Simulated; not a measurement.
# YbSe (rocksalt): exact exchange against the cheap answer

An exercise on one series of results from a longer session: the logs are not shown, and one member is left open.

Method: DFT at several levels, plane waves, PAW.

## Starting point

It takes space group Fm-3m (No. 225, cubic). The conventional cell has a = 5.867 Å, b = 5.867 Å, c = 5.867 Å, α = 90.00°, β = 90.00°, γ = 90.00°. Around Yb (site symmetry m-3m) lie 6 Se at 2.93 Å. Se (site symmetry m-3m) is surrounded by 6 Yb at 2.93 Å.

As a file:

```xyz
2
Lattice="0.0000 2.9335 2.9335 2.9335 0.0000 2.9335 2.9335 2.9335 0.0000" Properties=species:S:1:pos:R:3 pbc="T T T"
Yb    2.9335    2.9335    2.9335
Se    0.0000    0.0000    0.0000
```

At PBE, an earlier run found -0.31 GPa for this cell of 25.244 Å³/atom (8×8×8 mesh), a metal on this mesh.

The cell stays fixed from here on.

Levels to run, all on a 6×6×6 mesh: PBE; B3LYP; HSE06 form (fraction 0.1); HSE06 form (fraction 0.45, screening 0.3 Å⁻¹). Hardware: 4 threads of Arm Neoverse V2, shared host.

The first run:

Contents of input.yaml:

```yaml
crystal:
  lattice:
    - [0.0, 2.933499761, 2.933499761]
    - [2.933499761, 0.0, 2.933499761]
    - [2.933499761, 2.933499761, 0.0]
  atoms:
    - { symbol: Yb, position: [0.5, 0.5, 0.5] }
    - { symbol: Se, position: [0.0, 0.0, 0.0] }
basis:
  ecutwfc: 420
  ecutrho_ratio: 4
kpoints:
  mp_grid: { grid: [6, 6, 6] }
hamiltonian:
  xc: pbe
scf:
  occupations: { method: gaussian, width: 0.05 }
output:
  forces: true
  stress: true
  eigenvalues: true
  populations: true
  hubbard: { sites: [{ species: Yb, l: f }] }
  write_density: true
  write_potential: true
  elf: true
  volumetric_format: npy
```

Launch:

```bash
> dft run input.yaml --threads 4 --pin off --max-ram 6144MiB --backend cpu --events-out ev --progress --plain --runs-dir out
```

Steps of the session up to this table: PBE; B3LYP; HSE06 form (fraction 0.1); HSE06 form (fraction 0.45, screening 0.3 Å⁻¹).

One table of the session follows, with a row left open; its other results are not shown here.

It belongs to the step «The sweep». 

| level | pressure (GPa) |
| --- | --- |
| PBE | -0.3 |
| B3LYP | ? |
| HSE06 form (fraction 0.1) | 1.1 |
| HSE06 form (fraction 0.45, screening 0.3 Å⁻¹) | 3.7 |

Q: Estimate the row for B3LYP from the others.

As computed: pressure (GPa): 5.0. In the column «pressure (GPa)» it is the highest.

Exact exchange opens a gap in 2 of 3 runs, where PBE gives a metal. «metal» means no gap on the mesh; bands that overlap can still move apart without opening one. Gaps are over this coarse mesh alone, and total energies of different levels can't be compared. The program warned that the SCF threshold is loose for the stress of this hybrid run.

To keep in mind: Warnings in the runs' records: stress scf threshold loose, stress exchange threshold loose, filled band counts differ across k points.

Time and hardware: 5 timed runs behind this (inputs of 2 atoms) needed 0.75 to 21 s of wall time each (median 17 s), on 4 threads of Arm Neoverse V2. For example: PBE single point (2 runs), 0.75 to 0.77 s each; B3LYP single point, 20 s. Each time covers all that its run computed. The machines were shared with other jobs. The program was a development build.
